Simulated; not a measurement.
The calculation used an electronic-structure code, DFT PBE, scalar-relativistic, plane waves, PAW. All cells share a 420 eV cutoff and Γ-centred k meshes spaced at most about 0.3 Å⁻¹ (about 0.25 or finer for metals, 2π included). No spin polarisation.

These are static total energies at zero pressure.

Question: Which of these relaxed structures of CdSe3S is the lowest in energy?
A. Space group Pm-3m (No. 221), cubic, a = 4.899 Å. Cd is surrounded by 12 Se at 3.46 Å; Se has 2 S at 2.45 Å, 4 Cd at 3.46 Å and 8 Se at 3.46 Å; S is surrounded by 6 Se at 2.45 Å.
B. Space group P4mm (No. 99), tetragonal, a = 4.934 Å, c = 5.830 Å. Cd has 1 Se at 2.57 Å, 4 Se at 2.86 Å and 1 Se at 3.26 Å; around Se on a site of symmetry 2mm lie 2 S at 2.54 Å, 2 Cd at 2.86 Å and 2 Se at 3.06 Å; around Se on a site of symmetry 4mm lie 1 Cd at 2.57 Å, 4 Se at 3.06 Å and 1 Cd at 3.26 Å; S is surrounded by 4 Se at 2.54 Å.
C. Space group P4mm (No. 99), tetragonal, a = 4.227 Å, c = 8.564 Å. Cd has 4 Se at 2.99 Å; around Se on a site of symmetry 4mm lie 4 Cd at 2.99 Å; Se on a site of symmetry 2mm has 2 S at 2.37 Å and 4 Se at 2.99 Å; S is surrounded by 4 Se at 2.37 Å.

Answer: B. The next of these, C, lies 87 meV/atom higher. Forms: B P4mm; C P4mm; A antiperovskite type, Pm-3m. Counting Cd or Se atoms around S (for each partner element, those within 1.25 times its shortest distance or 1.15 times the sum of covalent radii, where it is the nearest in units of that sum or under 1.3): B has S 4; C has S 4; A has S 6. All come from invented guesses. Even the lowest of the cells shown lies +0.23 eV/atom against the elements.

No dispersion correction is applied, so the spacing and binding between layers, chains or molecules are poorly described (P4mm at 30.6 Å³/atom), and this can change margins and order among such cells. Cells relaxed within their symmetry can be saddle points. Some structure types and database cells were kept out of the candidates from the start, so a known form may be missing.
